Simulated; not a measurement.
A crystal relaxed with r2SCAN has space group I4/mmm (No. 139) and a = 3.166 Å, c = 13.137 Å.

| atom | site | x | y | z |
| --- | --- | --- | --- | --- |
| Cd | 2a | 0.0000 | 0.0000 | 0.0000 |
| Xx | 4e | 0.5000 | 0.5000 | 0.3252 |
| Zn | 4e | 0.0000 | 0.0000 | 0.3293 |
| Xx | 2b | 0.5000 | 0.5000 | 0.0000 |

The r2SCAN gap is indirect, 0.51 eV (N to Γ), below the direct gap of 2.08 eV at Γ. The HSE06 gap is indirect, 1.45 eV (N to Γ), below the direct gap of 2.97 eV at Γ. Meshes: r2SCAN 12×12×12, HSE06 6×6×6.

Question: Which element is Xx?
A. O
B. Te
C. S
D. Se

Answer: A. Xx is O: Zn2CdO3, ordered on the rocksalt lattice (I4/mmm) with 6 atoms a cell. Around Cd lie 6 O at 2.24–2.30 Å; around O lie 5 Zn at 2.03–2.24 Å and 1 Cd at 2.30 Å; around Zn lie 6 O at 2.03–2.24 Å; around O lie 4 Cd at 2.24 Å and 2 Zn at 2.24 Å.

All values are calculated for a non-magnetic cell, which may be hypothetical.

The runs are scalar-relativistic, without spin-orbit coupling.

Cost: 5 timed runs behind this (inputs of 6 atoms) took 9.6 to 91 s of wall time each (median 47 s), on 2 threads of AMD EPYC 7R13 (Zen 3), plus one NVIDIA H100 GPU for one of the runs. The hosts were shared, and the program was a development build.
